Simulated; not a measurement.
# Si on Mg(0001): change of the work function, part 3 of 4

Aim: the work function of Mg(0001) at several coverages of Si (fcc site), and the dipole that each adsorbate carries.

Plane-wave DFT, PBE, built-in PAW.

So far, work function, upper face (eV): step 2 (the clean slab) 3.79; step 3 (37 atoms, coverage 0.111 ML, cell 3x3) 4.30.

**4. The covered slab, k-mesh 6×6×1, coverage 0.25 ML**

System of this step: Si/Mg(0001). The cell holds 17 atoms: 16 Mg and 1 Si. Its edges and angles: a = 6.420 Å, b = 6.420 Å, c = 27.666 Å, α = 90.0°, β = 90.0°, γ = 60.0°. Vacuum lies along c.

Another coverage, to see how the dipoles act on each other as their distance changes.

File input.yaml:

```yaml
crystal:
  lattice:
    - [6.4199999999, 0.0, 0.0]
    - [3.21, 5.5598830922, 0.0]
    - [0.0, 0.0, 27.6655082861]
  atoms:
    - { symbol: Mg, position: [0.3333333333, 0.3333333333, 0.3253148255] }
    - { symbol: Mg, position: [0.0, 0.0, 0.4195303364] }
    - { symbol: Mg, position: [0.3333333333, 0.3333333333, 0.5139301013] }
    - { symbol: Mg, position: [0.0, 0.0, 0.6089982737] }
    - { symbol: Mg, position: [0.3333333333, 0.8333333333, 0.3253148255] }
    - { symbol: Mg, position: [0.0, 0.5, 0.4195303364] }
    - { symbol: Mg, position: [0.3333333333, 0.8333333333, 0.5139301013] }
    - { symbol: Mg, position: [0.0, 0.5, 0.6089982737] }
    - { symbol: Mg, position: [0.8333333333, 0.3333333333, 0.3253148255] }
    - { symbol: Mg, position: [0.5, 0.0, 0.4195303364] }
    - { symbol: Mg, position: [0.8333333333, 0.3333333333, 0.5139301013] }
    - { symbol: Mg, position: [0.5, 0.0, 0.6089982737] }
    - { symbol: Mg, position: [0.8333333333, 0.8333333333, 0.3253148255] }
    - { symbol: Mg, position: [0.5, 0.5, 0.4195303364] }
    - { symbol: Mg, position: [0.8333333333, 0.8333333333, 0.5139301013] }
    - { symbol: Mg, position: [0.5, 0.5, 0.6089982737] }
    - { symbol: Si, position: [0.1666666667, 0.1666666667, 0.6746851745] }
kpoints:
  mp_grid: { grid: [6, 6, 1] }
hamiltonian:
  xc: pbe
scf:
  occupations: { method: fermi_dirac, width: 0.1 }
  convergence: { dr2_threshold: 1.0e-08 }
efield:
  axis: 3
  dipole_correction: true
  ramp_position: 0.97
  ramp_width: 0.06
relax:
  f_tol: 0.02
  max_steps: 60
  constraints: [{ sites: [0, 1, 4, 5, 8, 9, 12, 13] }]
output:
  dos: { projected: true, e_range: [-8, 4] }
  write_potential: true
  write_density: true
  volumetric_format: npy
  elf: true
```

On the command line:

```sh
$ dft run input.yaml --threads 4 --pin off --max-ram 16384MiB --backend cpu --events-out ev --progress --plain --runs-dir out
```

Numbers of over 12 decimals in the logs are rounded to 6 here.

Output:

```text
[...]
Crystal: 17 atoms, lattice volume = 987.505 Å³
Basis set: ecut = 420 eV, 19341 PW (Γ), exchange–correlation on 90×90×384 points (8 copies of the dense FFT grid, shifted against one another)
Bands: 99, of which v1, the nominal top of the filled ones, is band 82 counted from 1 (81 counted from 0)
Symmetry: 6 space group operations
[...]
k-points: 7 of 36 (time reversal used)
[...]
SCF iter   1: F=—  HF=-31412.853064 eV  |F-HF|=—  |Δ(HF+E_count)|=         —  Δρ=1.63e-3  dr2=1.02e0  ethr=1.77e-3  p=-0.245 e·Å  D=-4.49e-2 V/Å  ΔV_dip=1.24 eV  dr2_dipole=5.53e-1  V_vac-E_F(+/−)=4.95/3.71 eV  ⟨swp⟩=14.4  Hψ=3994  notcnv=0  defer=3
[...]
SCF iter   7: F=-31412.825379 eV  HF=-31412.825379 eV  |F-HF|=5.16e-9  |Δ(HF+E_count)|=   4.58e-8  Δρ=5.09e-7  dr2=2.73e-9  ethr=6.10e-12  p=-0.205 e·Å  D=-3.76e-2 V/Å  ΔV_dip=1.04 eV  dr2_dipole=1.03e-11  V_vac-E_F(+/−)=4.81/3.77 eV  ⟨swp⟩=13.3  Hψ=4267  notcnv=0
SCF 1 converged in 7 iterations: F = -31412.825379 eV  dr2 = 2.73e-9
[...]
relax step   1: F+E_penalty+E_count = -31412.82537907 eV  Δ(F+E_penalty+E_count) = +0.000e0 eV  max|allowed force component| = 3.211e-1 eV/Å  Δτ_max = 0.0000 Å  (7 SCF iters, accepted)
[...]
SCF iter   7: F=-31412.854878 eV  HF=-31412.854878 eV  |F-HF|=8.62e-10  |Δ(HF+E_count)|=   3.37e-8  Δρ=2.57e-7  dr2=1.64e-9  ethr=6.10e-12  p=-0.199 e·Å  D=-3.64e-2 V/Å  ΔV_dip=1.01 eV  dr2_dipole=6.43e-11  V_vac-E_F(+/−)=4.78/3.77 eV  ⟨swp⟩=11.6  Hψ=4124  notcnv=0
SCF 2 converged in 7 iterations: F = -31412.854878 eV  dr2 = 1.64e-9
relax step   2: F+E_penalty+E_count = -31412.85487779 eV  Δ(F+E_penalty+E_count) = -2.950e-2 eV  max|allowed force component| = 1.010e-1 eV/Å  Δτ_max = 0.0545 Å  (7 SCF iters, accepted)
SCF iter   1: F=—  HF=-31412.860875 eV  |F-HF|=—  |Δ(HF+E_count)|=         —  Δρ=2.73e-4  dr2=1.30e-2  ethr=1.39e-4  p=-0.199 e·Å  D=-3.64e-2 V/Å  ΔV_dip=1.01 eV  dr2_dipole=6.07e-3  V_vac-E_F(+/−)=4.78/3.77 eV  ⟨swp⟩=4.1  Hψ=1359  notcnv=0  defer=4
[...]
SCF iter   6: F=-31412.861455 eV  HF=-31412.861455 eV  |F-HF|=7.25e-9  |Δ(HF+E_count)|=   6.49e-8  Δρ=5.88e-7  dr2=7.42e-9  ethr=6.10e-12  p=-0.196 e·Å  D=-3.60e-2 V/Å  ΔV_dip=0.99 eV  dr2_dipole=1.20e-9  V_vac-E_F(+/−)=4.77/3.77 eV  ⟨swp⟩=10.9  Hψ=4827  notcnv=0
SCF 3 converged in 6 iterations: F = -31412.861455 eV  dr2 = 7.42e-9
relax step   3: F+E_penalty+E_count = -31412.86145507 eV  Δ(F+E_penalty+E_count) = -6.577e-3 eV  max|allowed force component| = 5.690e-2 eV/Å  Δτ_max = 0.0547 Å  (6 SCF iters, accepted)
SCF iter   1: F=—  HF=-31412.863394 eV  |F-HF|=—  |Δ(HF+E_count)|=         —  Δρ=3.13e-4  dr2=6.10e-3  ethr=1.63e-4  p=-0.196 e·Å  D=-3.60e-2 V/Å  ΔV_dip=0.99 eV  dr2_dipole=2.33e-3  V_vac-E_F(+/−)=4.76/3.77 eV  ⟨swp⟩=6.0  Hψ=1455  notcnv=0  defer=3
[...]
SCF iter   6: F=-31412.864085 eV  HF=-31412.864085 eV  |F-HF|=1.98e-9  |Δ(HF+E_count)|=   6.88e-8  Δρ=4.92e-7  dr2=8.62e-9  ethr=6.10e-12  p=-0.192 e·Å  D=-3.52e-2 V/Å  ΔV_dip=0.97 eV  dr2_dipole=1.74e-9  V_vac-E_F(+/−)=4.75/3.77 eV  ⟨swp⟩=12.0  Hψ=4329  notcnv=0
SCF 4 converged in 6 iterations: F = -31412.864085 eV  dr2 = 8.62e-9
relax step   4: F+E_penalty+E_count = -31412.86408525 eV  Δ(F+E_penalty+E_count) = -2.630e-3 eV  max|allowed force component| = 7.754e-3 eV/Å  Δτ_max = 0.0917 Å  (6 SCF iters, accepted)
[...]
SCF converged after 6 iterations
Free energy (F): -31412.864085 eV
[...]
Internal energy: -31412.579154 eV  (E = F + TS)
E sigma→0 (E₀):  -31412.721620 eV
Entropy (-TS):   -0.284931 eV (-16.761 meV/atom)
Fermi energy:    -0.335266 eV
Dipole field:    D = -0.035191 V/Å  (p = -0.192047 e·Å, saw-weighted, corrected)
Work function:   Φ+ = 4.7457 eV   Φ− = 3.7721 eV
[...]
--- Forces (eV/Å), atoms counted from 1 ---
  atom   1  Mg     0.02256100     0.01302560    -0.02265406
  atom   2  Mg    -0.01444912    -0.00834220     0.02638138
  atom   3  Mg     0.00631131     0.00364384     0.00514483
  atom   4  Mg     0.00027501     0.00015878    -0.00351215
  atom   5  Mg    -0.00000000    -0.02605120    -0.02265406
  atom   6  Mg     0.00000000     0.01668441     0.02638138
  atom   7  Mg    -0.00000000    -0.00728767     0.00514483
  atom   8  Mg    -0.00000000    -0.00031755    -0.00351215
  atom   9  Mg    -0.02256100     0.01302560    -0.02265406
  atom  10  Mg     0.01444912    -0.00834220     0.02638138
  atom  11  Mg    -0.00631131     0.00364384     0.00514483
  atom  12  Mg    -0.00027501     0.00015878    -0.00351215
  atom  13  Mg     0.00000000     0.00000000    -0.04207601
  atom  14  Mg     0.00000000     0.00000000     0.02716806
  atom  15  Mg    -0.00000000     0.00000000    -0.00332429
  atom  16  Mg    -0.00000000    -0.00000000    -0.00562673
  atom  17  Si     0.00000000     0.00000000     0.00775359
  max |Σ_I F_I| component: 2.54e-5 eV/Å
--- Band table (eV; the first three rows and the last of 7) ---
  k-point 0: bands = [... 78 lower, -1.4302, -1.4302, -1.3755, -0.9649, -0.7230, -0.7230, -0.5609, -0.1098, ... 13 higher]
  k-point 1: bands = [... 78 lower, -1.1904, -1.0942, -0.9386, -0.7525, -0.5164, -0.4985, -0.2292, 0.0820, ... 13 higher]
  k-point 2: bands = [... 78 lower, -1.2272, -0.6829, -0.4718, -0.2838, 0.0084, 0.0336, 0.3015, 0.7010, ... 13 higher]
  k-point 6: bands = [... 78 lower, -0.6659, -0.6590, -0.4992, -0.3855, -0.1482, 0.0567, 0.1853, 0.2788, ... 13 higher]
--- Relaxed structure (4 steps of the walk, 4 accepted, 0 SCFs on fresh bases) ---
  F+E_penalty+E_count = -31412.86408525 eV   max|allowed force component| = 7.754e-3 eV/Å
  atoms:
    - { symbol: Mg, position: [0.333333, 0.333333, 0.3253148255] }
    - { symbol: Mg, position: [2.6667121670171395e-17, 2.6667121670171398e-17, 0.4195303364] }
    - { symbol: Mg, position: [0.334781, 0.334781, 0.513249] }
    - { symbol: Mg, position: [-0.00313747, -0.00313747, 0.607192] }
    - { symbol: Mg, position: [0.333333, 0.833333, 0.3253148255] }
    - { symbol: Mg, position: [5.551115123125783e-17, 0.500000, 0.4195303364] }
    - { symbol: Mg, position: [0.334781, 0.830438, 0.513249] }
    - { symbol: Mg, position: [-0.00313747, 0.506275, 0.607192] }
    - { symbol: Mg, position: [0.833333, 0.333333, 0.3253148255] }
    - { symbol: Mg, position: [0.500000, 2.6667121670575298e-17, 0.4195303364] }
    - { symbol: Mg, position: [0.830438, 0.334781, 0.513249] }
    - { symbol: Mg, position: [0.506275, -0.00313747, 0.607192] }
    - { symbol: Mg, position: [0.833333, 0.833333, 0.3253148255] }
    - { symbol: Mg, position: [0.5, 0.500000, 0.4195303364] }
    - { symbol: Mg, position: [0.833333, 0.833333, 0.514271] }
    - { symbol: Mg, position: [0.5, 0.500000, 0.616172] }
    - { symbol: Si, position: [0.166667, 0.166667, 0.674167] }
```

Wall time 56 s (4 threads of Arm Neoverse V1, shared host); peak memory 2.4 GiB; 3.7 min of CPU time.

Relaxation path:

```tsv
step	energy less that of the first step (eV)	largest force component (eV/Å)
1	0.0000	0.3211
2	-0.0295	0.1010
3	-0.0361	0.0569
4	-0.0387	0.0078
```

The run keeps the 6 symmetry operations that it works with, so distortions that break them were not tested.

The atoms that moved most (Å):

```tsv
atom	dx	dy	dz	length
Mg16	0.000	0.000	0.198	0.198
Mg8	0.000	0.035	-0.050	0.061
Mg12	0.030	-0.017	-0.050	0.061
Mg4	-0.030	-0.017	-0.050	0.061
Mg7	0.000	-0.016	-0.019	0.025
Mg11	-0.014	0.008	-0.019	0.025
Mg3	0.014	0.008	-0.019	0.025
Si17	0.000	0.000	-0.014	0.014
```

Final coordinates:

```
Mg Si
1.0
     6.42000    0.00000    0.00000
     3.21000    5.55988    0.00000
     0.00000    0.00000   27.66551
Mg Si
16 1
Direct
  0.33333 0.33333 0.32531
  0.00000 0.00000 0.41953
  0.33478 0.33478 0.51325
  0.99686 0.99686 0.60719
  0.33333 0.83333 0.32531
  0.00000 0.50000 0.41953
  0.33478 0.83044 0.51325
  0.99686 0.50627 0.60719
  0.83333 0.33333 0.32531
  0.50000 0.00000 0.41953
  0.83044 0.33478 0.51325
  0.50627 0.99686 0.60719
  0.83333 0.83333 0.32531
  0.50000 0.50000 0.41953
  0.83333 0.83333 0.51427
  0.50000 0.50000 0.61617
  0.16667 0.16667 0.67417
```

Numbers from this step:

```yaml
energy_at_zero_smearing: -31412.7216 eV
work_function_upper_face: 4.746 eV
work_function_lower_face: 3.772 eV
dipole_along_the_normal: -0.1920 e·Å
step_between_the_vacuum_levels: 0.9736 eV
```

The density of states has structure finer than the step of the table below, so its rows give means over 0.25 eV, whole bins alone (the curve runs from -8 to 1.98 eV). Peaks (eV: height): -1.710: 28.4, -1.020: 19.1, -0.840: 14.0, -0.330: 29.2, -0.120: 21.6, 0.360: 14.5, 1.230: 21.3.

Density of states against energy, zero at the Fermi level; means over each step:

```tsv
energy (eV)	density of states (states/eV a cell)
-7.50	0
-7.25	0.303
-7.00	6.80
-6.75	0
-6.50	0.148
-6.25	1.63
-6.00	1.63
-5.75	1.62
-5.50	2.87
-5.25	2.81
-5.00	3.73
-4.75	3.44
-4.50	2.27
-4.25	2.41
-4.00	7.74
-3.75	4.46
-3.50	3.86
-3.25	4.69
-3.00	6.57
-2.75	6.18
-2.50	4.03
-2.25	6.73
-2.00	6.14
-1.75	12.2
-1.50	5.04
-1.25	7.58
-1.00	8.92
-0.75	8.48
-0.50	5.80
-0.25	11.6
0.00	8.34
0.25	7.92
0.50	7.78
0.75	7.50
1.00	7.44
1.25	11.2
1.50	8.89
1.75	9.50
```

Projected DOS per atom over height of the atomic layer and energy from the Fermi level. Layers: Mg4 Mg4 Mg4 Mg4 Si from below.

Ten even steps from '0' (0.00 states/eV) to '9' (2.77 states/eV), each cell a mean:
```
00001
00002
00002
00004
00004
00006
00006
00003
11113
10011
11111
10010
00000
11010
00000
00100
00000
00000
00000
00009
00001
00000
```
Columns: height of the atomic layer (Å) from 9 to 18.7 (not evenly spaced); rows upwards: energy from the Fermi level (eV) from -7.96 to 1.95.

Valence density in the ca plane at fractional y = 0.000, with atoms of Mg within 0.2 Å of it. It is the smooth field of the valence electrons, not physical close to the nuclei.

Values in e/Å³, 9 rows by 16 columns, each cell a mean:
```
 0  4  3  0  0  0  2  5  0  0  0  0  0  0  0  0
 0  0  0  0  0  0  0  0  0  0  0  0  0  0  0  0
 0  0  0  0  0  0  0  0  0  0  0  0  0  0  0  0
 0  2  1  0  0  0  1  3  0  0  0  0  0  0  0  0
 0  8  6  0  0  0  3 11  0  0  0  0  0  0  0  0
 0  0  0  0  0  0  0  1  0  0  0  0  0  0  0  0
 0  0  0  0  0  0  0  0  0  0  0  0  0  0  0  0
 0  0  0  0  0  0  0  0  0  0  0  0  0  0  0  0
 0  7  5  0  0  0  3  8  0  0  0  0  0  0  0  0
```
Columns run along c (16.0 Å, from fractional 0.36 to 0.93 of the cell), rows up along a (6.4 Å). Atoms in or near the plane, at fractional coordinates: Mg at (0.42, 0.00), Mg at (0.61, 0.00), Mg at (0.42, 0.50), Mg at (0.61, 0.51).

Electrostatic potential energy in the ca plane at fractional y = 0.000, with atoms of Mg within 0.2 Å of it. With pseudopotentials it is smooth inside the atoms' cores, unlike the true potential.

Ten even steps from '0' (-49 eV) to '9' (4 eV), each cell a mean:
```
99850016899999998610048999999999999999999999
99875468899999999863478999999999999999999999
99988888999888899888889999999999999999999999
89999999998878899999999999999999999999999999
89999999998878899999999999999999999999999999
99988888999888899887889999999999999999999999
99875357899999999853478999999999999999999999
99850016899999998610048999999999999999999999
99840005899999998610038999999999999999999999
99862137899999998741268999999999999999999999
99987678999888999877788888999999999999999999
99998889998888899998999888899999999999999999
89999999998878899999999877899999999999999999
99998889998888899998999888899999999999999999
99987678999888999877788888999999999999999999
99862137899999998741268999999999999999999999
99840005899999998600038999999999999999999999
```
Columns run along c (16.0 Å, from fractional 0.36 to 0.93 of the cell; values clipped at the 3rd and 97th percentile), rows up along a (6.4 Å). Atoms in or near the plane, at fractional coordinates: Mg at (0.42, 0.00), Mg at (0.61, 0.00), Mg at (0.42, 0.50), Mg at (0.61, 0.51).

ELF in the ca plane at fractional y = 0.000, with atoms of Mg within 0.2 Å of it. It is the smooth field of the valence electrons, not physical close to the nuclei.

Ten even steps from '0' (0.00) to '9' (0.88), each cell a mean:
```
65124341267777763143420343221000000000000000
65302211466555664113201331100000000000000000
45531123554212455421124321000000000000000000
35565555552000246666665310000000000000000000
35565555552000246666665310000000000000000000
45531113554212455421123321000000000000000000
65312311466555664113211332100000000000000000
65124341267777763143420443221000000000000000
75124241267788762143331566543210000000000000
65213431366777763024313788776421000000000000
55411112455434564211137899998642100000000000
35554345553101354433578899999753100000000000
34566666542000244455678899999853100000000000
35554345553101354433578899999753100000000000
55410102455434564201137899998642100000000000
65213431366777763024313788776421000000000000
75124241267788762143331566543210000000000000
```
Columns run along c (16.0 Å, from fractional 0.36 to 0.93 of the cell), rows up along a (6.4 Å). Atoms in or near the plane, at fractional coordinates: Mg at (0.42, 0.00), Mg at (0.61, 0.00), Mg at (0.42, 0.50), Mg at (0.61, 0.51).

The relaxation took 4 steps and lowered the energy by 0.039 eV; the largest force on the free atoms ends at 0.0078 eV/Å.

By hand: a sheet of dipoles makes a step −p/(ε₀A) in the electron's potential. With e/ε₀ = 180.95 V·Å, p = -0.1920 e·Å and A = 35.69 Å², that is −180.95 × (-0.1920) / 35.69 = +0.974 eV, and the two vacuum levels of the run differ by +0.974 eV.

The covered face has 4.75 eV, +0.96 eV against the clean one; the bare back face has moved by -0.02 eV, a measure of how thin the slab is.

**5. The covered slab, k-mesh 6×6×1, coverage 0.5 ML**

System of this step: Si/Mg(0001). The cell holds 18 atoms: 16 Mg and 2 Si. Its edges and angles: a = 6.420 Å, b = 6.420 Å, c = 27.666 Å, α = 90.0°, β = 90.0°, γ = 60.0°. Vacuum lies along c.

Another coverage, to see how the dipoles act on each other as their distance changes.

Changes to input.yaml since step 4:

```diff
@@ -23,2 +23,3 @@
     - { symbol: Si, position: [0.1666666667, 0.1666666667, 0.6746851745] }
+    - { symbol: Si, position: [0.6666666667, 0.1666666667, 0.6746851745] }
 kpoints:
```

Output:

```text
[...]
Crystal: 18 atoms, lattice volume = 987.505 Å³
Basis set: ecut = 420 eV, 19341 PW (Γ), exchange–correlation on 90×90×384 points (8 copies of the dense FFT grid, shifted against one another)
Bands: 102, of which v1, the nominal top of the filled ones, is band 84 counted from 1 (83 counted from 0)
Symmetry: 4 space group operations
[...]
- { symbol: Mg, position: [0.833333, 0.833333, 0.3253148255] }
    - { symbol: Mg, position: [0.500000, 0.500000, 0.4195303364] }
    - { symbol: Mg, position: [0.832400, 0.835199, 0.507933] }
    - { symbol: Mg, position: [0.576656, 0.346688, 0.643656] }
    - { symbol: Si, position: [0.328151, -0.156301, 0.679256] }
    - { symbol: Si, position: [0.828151, -0.156301, 0.679256] }
[key lines of the parts left out:]
SCF converged after 6 iterations
Free energy (F): -32047.986465 eV
Fermi energy:    -0.114846 eV
Dipole field:    D = -0.037430 V/Å  (p = -0.204265 e·Å, saw-weighted, corrected)
Work function:   Φ+ = 4.7974 eV   Φ− = 3.7619 eV
```

Elapsed: 6.5 min, on 4 threads; peak memory 2.8 GiB; 25 min of CPU time.

(Continued in part 4 of 4.)

[Logs are printed without paths, hosts, clocks, repeated set-up lines and the standing remarks that a program may print on its own settings, such as how far it seeks lower states.]

[Hosts, paths, dates, database ids (printed as entryN), source tags and the programs' standing remarks are cut or masked in the printed files.]

[Maps of the electrostatic potential energy from the program leave out the sawtooth potential of an applied field or a dipole correction, so their vacuum need not be flat; planar profiles and work functions include it.]

[The density of states shown here was stored with 400 of the rows of the run's finer table, so its peaks can read low, often by over a quarter, or be missed, and its means over a window can be off by a tenth or more.]
